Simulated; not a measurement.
Molecular dynamics on a 2×2×2 supercell (16 atoms) of CdTe (rocksalt), relaxed with r2SCAN. Forces come from r2SCAN: Langevin thermostat and barostat (NPT), 1700 K, steps of 2 fs. Classical nuclei, no spin polarisation; a few dozen steps show the first response, not equilibrium. The structure comes from a prototype and may be hypothetical.

```yaml
crystal:
  lattice:
    - [0.0, 6.0887113499, 6.0887113499]
    - [6.0887113499, 0.0, 6.0887113499]
    - [6.0887113499, 6.0887113499, 0.0]
  atoms:
    - { symbol: Cd, position: [0.0, 0.0, 0.0] }
    - { symbol: Te, position: [0.25, 0.25, 0.25] }
    - { symbol: Cd, position: [0.0, 0.0, 0.5] }
    - { symbol: Te, position: [0.25, 0.25, 0.75] }
    - { symbol: Cd, position: [0.0, 0.5, 0.0] }
    - { symbol: Te, position: [0.25, 0.75, 0.25] }
    - { symbol: Cd, position: [0.0, 0.5, 0.5] }
    - { symbol: Te, position: [0.25, 0.75, 0.75] }
    - { symbol: Cd, position: [0.5, 0.0, 0.0] }
    - { symbol: Te, position: [0.75, 0.25, 0.25] }
    - { symbol: Cd, position: [0.5, 0.0, 0.5] }
    - { symbol: Te, position: [0.75, 0.25, 0.75] }
    - { symbol: Cd, position: [0.5, 0.5, 0.0] }
    - { symbol: Te, position: [0.75, 0.75, 0.25] }
    - { symbol: Cd, position: [0.5, 0.5, 0.5] }
    - { symbol: Te, position: [0.75, 0.75, 0.75] }
kpoints:
  mp_grid: { grid: [2, 2, 2] }
hamiltonian:
  xc: r2scan
scf:
  occupations: { method: fermi_dirac, width: 0.146 }
md:
  ensemble: npt_langevin
  temperature: 1700
  timestep: 2.0
  n_steps: 20
  initial_velocities: maxwell_boltzmann
  seed: 7658
```

Command: `dft run input.yaml --threads 4 --pin off --max-ram 3686MiB --backend cpu --events-out ev --progress --plain --runs-dir out`. It ended after 7.6 min on 4 threads of Arm Neoverse N1 (shared host); peak host memory 3.3 GiB.

```tsv
step	t (fs)	T (K)	free energy F from step 0 (meV/atom)	kinetic energy (meV/atom)	pressure (GPa)	volume (Å³/atom)	largest force (eV/Å)
0	0	1594	0.0	206.0	1.14	28.22	0.00
1	2	1543	0.1	199.4	1.13	28.21	0.05
2	4	1668	0.5	215.6	1.21	28.21	0.09
3	6	1689	1.2	218.3	1.23	28.21	0.14
4	8	1534	2.0	198.3	1.18	28.22	0.19
5	10	1397	3.2	180.6	1.15	28.21	0.24
6	12	1420	4.5	183.5	1.19	28.22	0.29
7	14	1458	6.0	188.4	1.25	28.22	0.34
```

The temperature starts at 1594 K, is lowest at step 5 (1397 K, 10 fs) and ends at 1458 K. The job's limit cut the run after 7 of 20 steps.

Positions (Å) and forces (eV/Å) at step 7:
```
cell (Å): 0.000 6.089 6.089; 6.089 0.000 6.089; 6.089 6.089 0.000
Cd   0.017   0.062   0.018    -0.170  -0.089   0.139
Te   3.034   3.052   3.077    -0.034  -0.090  -0.113
Cd   3.015   2.973  -0.018     0.108   0.273   0.033
Te   6.047   6.129   3.024     0.210  -0.045  -0.056
Cd   3.091  -0.023   2.934    -0.265   0.048   0.215
Te   6.084   3.060   6.081     0.020   0.085   0.001
Cd   6.065   3.029   3.018     0.034   0.145   0.110
Te   9.075   6.047   6.070     0.034  -0.059   0.044
Cd  -0.031   3.090   3.126     0.052  -0.163  -0.147
Te   3.047   6.107   6.034    -0.044   0.023  -0.013
Cd   3.089   6.046   2.987    -0.066   0.077  -0.112
Te   6.140   9.096   6.105    -0.106   0.156   0.098
Cd   3.112   3.073   6.093    -0.128  -0.205  -0.019
Te   6.012   6.074   9.196     0.261   0.045   0.025
Cd   6.040   6.137   6.207     0.199  -0.097  -0.218
Te   9.128   9.158   9.106    -0.107  -0.105   0.011
```
